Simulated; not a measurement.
# Ca2Pt: from a trial structure to a relaxed crystal

These are results of DFT PBE, scalar-relativistic, plane waves, PAW, not measurements. Cutoff 420 eV, Γ-centred k mesh, Gaussian smearing, no spin polarisation in the final step.

Ca2Pt was placed on the sites of a reported YCd2 cell (P-3m1, No. 164), with Pt in place of Y, Ca in place of Cd, at a guessed volume.

```yaml
crystal:
  lattice:
    - [4.82110, 0.00000, 0.00000]
    - [-2.41055, 4.17520, 0.00000]
    - [0.00000, 0.00000, 3.45733]
  atoms:
    - { symbol: Ca, position: [0.33333, 0.66667, 0.47830] }
    - { symbol: Ca, position: [0.66667, 0.33333, 0.52170] }
    - { symbol: Pt, position: [0.00000, 0.00000, 0.00000] }
```

Cell and atoms relax at zero pressure; the relaxation can't lower the symmetry of the start.

Energies over the elements count from the elements' standard structures at the same level, with no empirical corrections.

Task: What does it relax into?

Result: It keeps P-3m1 (No. 164), but not the shape of the type it started on. The result has the cadmium iodide structure. Conventional cell: a = 4.193 Å, c = 6.472 Å. Ca has 3 Pt at 2.86 Å; around Pt lie 6 Ca at 2.86 Å.

```xyz
3
Lattice="4.1926 0.0000 0.0000 -2.0963 3.6309 0.0000 0.0000 0.0000 6.4720" Properties=species:S:1:pos:R:3 pbc="T T T"
Ca    0.0000    2.4206    1.5175
Ca    2.0963    1.2103    4.9545
Pt    0.0000    0.0000    0.0000
```

Task: What are its volume, energy, density and gap?

Result: The volume per atom is 32.84 Å³ and the density is 4.64 g/cm³. The energy over the elements is -0.62 eV/atom. The gap on the 12×12×8 mesh is 0 eV (a metal).

The final run used a 12×12×8 mesh on its 3-atom cell and 0.10 eV smearing. The k mesh leaves about 4 meV/atom of noise in metals. Spin–orbit coupling is left out. Symmetry constrained the relaxation, so the result can be a saddle point.

Cost: 3 runs of about 12 core-minutes in all, on Arm Neoverse V2 (shared hosts).